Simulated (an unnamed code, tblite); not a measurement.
ZnCdTe2: GFN1-xTB, run from Python

These are simulated results from tblite 0.8.0, not measurements. The cell was built from a prototype and was relaxed with r2SCAN in plane waves (unnamed code). It may be hypothetical. All runs are without spin polarisation.

Space group R3m (No. 160), trigonal; a = 4.471 Å, c = 22.070 Å in the conventional setting, 31.84 Å³ an atom. Around Zn lie 4 Te at 2.64–2.70 Å; around Cd lie 4 Te at 2.80–2.83 Å; around Te lie 3 Zn at 2.70 Å and 1 Cd at 2.83 Å; around Te lie 1 Zn at 2.64 Å and 3 Cd at 2.80 Å.

tblite solves periodic systems at the zone centre alone, so the script builds a cluster of 3×3×1 conventional cells (108 atoms), which folds in a coarse mesh of k points.

Input script:

```python
import json
from ase import Atoms
from ase.build import make_supercell
from ase.units import Bohr, GPa, Hartree
from tblite.interface import Calculator

atoms = Atoms(['Zn', 'Cd', 'Te', 'Te'],
              cell=[[2.235653, 1.290755, 7.35675], [-2.235653, 1.290755, 7.35675], [0.0, -2.581509, 7.35675]],
              scaled_positions=[[1.000483, 0.000483, 0.000483], [0.498441, 0.498441, 0.498441], [0.370425, 0.370425, 0.370425], [0.88065, 0.88065, 0.88065]],
              pbc=True)
cluster = make_supercell(atoms, [[0, 3, -3], [3, -3, 0], [-1, -1, -1]])
calc = Calculator('GFN1-xTB', cluster.numbers, cluster.positions / Bohr, lattice=cluster.cell[:] / Bohr, periodic=cluster.pbc)
calc.set('temperature', 0.02 / Hartree)
calc.set('max-iter', 150)
res = calc.singlepoint()
levels = res.get('orbital-energies') * Hartree
nv = round(res.get('orbital-occupations').sum() / 2)
cells = len(cluster) // len(atoms)
out = {'energy_per_cell': res.get('energy') * Hartree / cells, 'homo': levels[nv - 1], 'lumo': levels[nv],
       'stress': (-res.get('virial') * Hartree / cluster.get_volume() / GPa).tolist(), 'charges': res.get('charges')[:len(atoms)].tolist(), 'electrons': 2 * nv / cells}
json.dump(out, open('results.json', 'w'))
for key, value in out.items():
    print(key, value)
```

Command: `python run.py`.

The log:

```
------------------------------------------------------------
  cycle        total energy    energy error   density error
------------------------------------------------------------
      1     -254.5342282675  -2.5408667E+02   5.5282198E-01
      2     -254.9355761063  -4.0134784E-01   2.9656611E-01
      3     -254.6247155333   3.1086057E-01   2.2976202E-01
      4     -255.5513119372  -9.2659640E-01   1.1776527E-02
      5     -255.5541706869  -2.8587496E-03   2.0508060E-03
      6     -255.5541915947  -2.0907799E-05   8.1340406E-04
      7     -255.5541745551   1.7039548E-05   6.3161089E-04
      8     -255.5541950583  -2.0503166E-05   3.4195536E-04
      9     -255.5541983575  -3.2991572E-06   3.2793937E-05
     10     -255.5541983745  -1.7050070E-08   4.9322350E-07
------------------------------------------------------------

energy_per_cell -257.55496081912594
homo -9.15567489383653
lumo -8.79263135362625
stress [[2.3376695626173336, 1.226264041191537e-05, -6.213204305155973e-07], [1.2262640411800706e-05, 2.3376886020282996, -4.731736595147068e-07], [-6.21320430529198e-07, -4.731736595096822e-07, 1.9905857235514646]]
charges [0.1521106144996376, 0.08730672341409751, -0.11688659405207286, -0.1224747983496452]
electrons 16.0
```

The cycle table is in hartree for the whole cluster, and the lines after it are in eV (the energy for one cell). The printed stress is in GPa and positive in compression, and the pressure is its mean diagonal.

GFN1-xTB gives a gap of 0.36 eV. On the same cell, plane-wave PBE (unnamed code, 6×6×6 k points and the special points) gives a gap of 0.71 eV and r2SCAN a gap of 1.22 eV; on shared hosts these took about 33 and 67 core-seconds on the 4-atom cell. Spin-orbit coupling, left out in all these runs, can cut or reorder the gap by tenths of an eV, up to about 1 eV with Pb or Bi. xTB was fitted to molecules, so gaps, charges and pressures of solids can be far off, and the gap also depends on the size of the cluster.

The same script was run on cells scaled at fixed shape and fractional coordinates:

```csv
volume (Å³/atom),energy (meV/atom),"pressure (GPa, positive in compression)",gap (eV)
28.02,153.1,11.75,1.42
29.93,48.5,6.15,0.82
31.84,0.0,2.22,0.36
33.75,-9.3,-0.41,0.05
35.67,6.3,-2.24,0.00
```

A Birch-Murnaghan fit puts the minimum at 33.41 Å³/atom, 4.9 % above the given cell, with a bulk modulus of 40 GPa at fixed shape.

xTB was fitted mostly to molecules, and a small cluster samples few k points, so gaps, pressures and kinks along a curve can be far from a solid's.

No spin-orbit coupling is included; it can move band edges with weight on the heavy atoms by tenths of an eV.
